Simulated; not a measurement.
Molecular dynamics on a 1×1×1 supercell (4 atoms) of AgRhO2 (3R delafossite), relaxed with r2SCAN. Forces come from PBEsol: Langevin thermostat and barostat (NPT), 600 K, steps of 3 fs. Spin polarisation is off, nuclei are classical, and the run is far too short for thermal averages. The structure comes from a prototype and may be hypothetical.

```yaml
crystal:
  lattice:
    - [1.5372360577, 0.8875236517, 6.2287421687]
    - [-1.5372360577, 0.8875236517, 6.2287421687]
    - [0.0, -1.7750473035, 6.2287421687]
  atoms:
    - { symbol: Ag, position: [0.0, 0.0, 0.0] }
    - { symbol: Rh, position: [0.5, 0.5, 0.5] }
    - { symbol: O, position: [0.112579409, 0.112579409, 0.112579409] }
    - { symbol: O, position: [0.887420591, 0.887420591, 0.887420591] }
kpoints:
  mp_grid: { grid: [6, 6, 6] }
hamiltonian:
  xc: pbesol
scf:
  occupations: { method: fermi_dirac, width: 0.052 }
md:
  ensemble: npt_langevin
  temperature: 600
  timestep: 3.0
  n_steps: 40
  initial_velocities: maxwell_boltzmann
  seed: 4578
```

Run as `dft run input.yaml --threads 4 --pin off --max-ram 3686MiB --backend cpu --events-out ev --progress --plain --runs-dir out`. It took 4.3 min on 4 threads of Arm Neoverse N1 (shared host), load about 0.8 per core; peak host memory 0.53 GiB.

| step | t (fs) | T (K) | free energy F from step 0 (meV/atom) | kinetic energy (meV/atom) | pressure (GPa) | volume (Å³/atom) | largest force (eV/Å) |
| --- | --- | --- | --- | --- | --- | --- | --- |
| 0 | 0 | 450 | 0.0 | 58.2 | -3.16 | 12.75 | 0.20 |
| 1 | 3 | 320 | 4.1 | 41.3 | -3.07 | 12.75 | 0.80 |
| 2 | 6 | 260 | 13.2 | 33.6 | -2.81 | 12.75 | 1.43 |
| 3 | 9 | 200 | 23.6 | 25.9 | -2.49 | 12.75 | 1.92 |
| 4 | 12 | 293 | 32.3 | 37.8 | -2.01 | 12.75 | 2.19 |
| 5 | 15 | 319 | 37.7 | 41.2 | -1.66 | 12.75 | 2.24 |
| 6 | 18 | 370 | 37.7 | 47.9 | -1.40 | 12.74 | 2.07 |
| 7 | 21 | 498 | 33.9 | 64.4 | -1.20 | 12.73 | 1.74 |
| 8 | 24 | 679 | 28.5 | 87.8 | -0.97 | 12.72 | 1.33 |
| 9 | 27 | 702 | 25.0 | 90.8 | -0.87 | 12.72 | 1.14 |
| 10 | 30 | 730 | 28.5 | 94.4 | -0.65 | 12.73 | 1.44 |
| 11 | 33 | 726 | 36.5 | 93.8 | -0.35 | 12.73 | 1.83 |
| 12 | 36 | 477 | 46.3 | 61.6 | -0.34 | 12.74 | 2.16 |
| 13 | 39 | 413 | 55.3 | 53.4 | -0.30 | 12.75 | 2.29 |
| 14 | 42 | 412 | 60.9 | 53.3 | -0.49 | 12.76 | 2.24 |
| 15 | 45 | 505 | 59.9 | 65.2 | -0.98 | 12.77 | 1.98 |
| 16 | 48 | 557 | 54.1 | 72.0 | -1.71 | 12.78 | 1.82 |
| 17 | 51 | 504 | 46.6 | 65.1 | -2.41 | 12.77 | 1.69 |
| 18 | 54 | 586 | 38.0 | 75.7 | -2.92 | 12.77 | 1.39 |
| 19 | 57 | 647 | 32.6 | 83.6 | -3.39 | 12.77 | 1.34 |
| 20 | 60 | 707 | 35.9 | 91.3 | -3.46 | 12.77 | 1.54 |
| 21 | 63 | 604 | 50.1 | 78.1 | -3.10 | 12.76 | 2.05 |
| 22 | 66 | 342 | 68.0 | 44.3 | -2.67 | 12.74 | 2.70 |
| 23 | 69 | 190 | 79.3 | 24.5 | -2.33 | 12.72 | 2.99 |
| 24 | 72 | 223 | 79.9 | 28.9 | -2.02 | 12.69 | 2.96 |
| 25 | 75 | 313 | 70.2 | 40.4 | -1.90 | 12.66 | 2.57 |
| 26 | 78 | 449 | 55.6 | 58.0 | -1.64 | 12.63 | 2.00 |
| 27 | 81 | 486 | 42.2 | 62.8 | -1.15 | 12.60 | 1.45 |
| 28 | 84 | 598 | 32.9 | 77.3 | -0.32 | 12.57 | 1.40 |
| 29 | 87 | 611 | 30.3 | 79.0 | 0.52 | 12.55 | 1.47 |
| 30 | 90 | 592 | 35.3 | 76.5 | 1.59 | 12.53 | 1.61 |
| 31 | 93 | 490 | 47.3 | 63.4 | 2.93 | 12.51 | 1.92 |
| 32 | 96 | 415 | 60.5 | 53.6 | 4.33 | 12.48 | 2.20 |
| 33 | 99 | 304 | 69.7 | 39.3 | 5.39 | 12.46 | 2.38 |
| 34 | 102 | 376 | 70.3 | 48.5 | 5.94 | 12.44 | 2.45 |
| 35 | 105 | 373 | 63.8 | 48.2 | 5.64 | 12.44 | 2.31 |
| 36 | 108 | 380 | 55.5 | 49.1 | 5.04 | 12.44 | 1.97 |
| 37 | 111 | 587 | 48.4 | 75.8 | 4.55 | 12.44 | 1.50 |
| 38 | 114 | 572 | 47.1 | 73.9 | 3.68 | 12.44 | 1.69 |
| 39 | 117 | 694 | 54.0 | 89.7 | 2.82 | 12.46 | 1.99 |
| 40 | 120 | 634 | 71.2 | 81.9 | 1.84 | 12.49 | 2.32 |

The temperature starts at 450 K, is lowest at step 23 (190 K, 69 fs) and ends at 634 K. The atoms start on their lattice sites with kinetic energy alone, so much of it first passes into potential energy. The first value is 3/4 of the setting, since velocities are drawn without the motion of the centre of mass and T is counted over all atoms.

Positions (Å) and forces (eV/Å) at step 40:
```
cell (Å): 1.527 0.881 6.186; -1.527 0.881 6.186; 0.000 -1.763 6.186
Ag   0.100   0.120   0.101     0.054   0.110  -2.321
Rh  -0.011   0.218   9.274     1.721  -0.554   0.288
O    0.007   0.133   2.046    -0.234   0.886   1.906
O    0.114   0.233  16.503    -1.542  -0.442   0.127
```
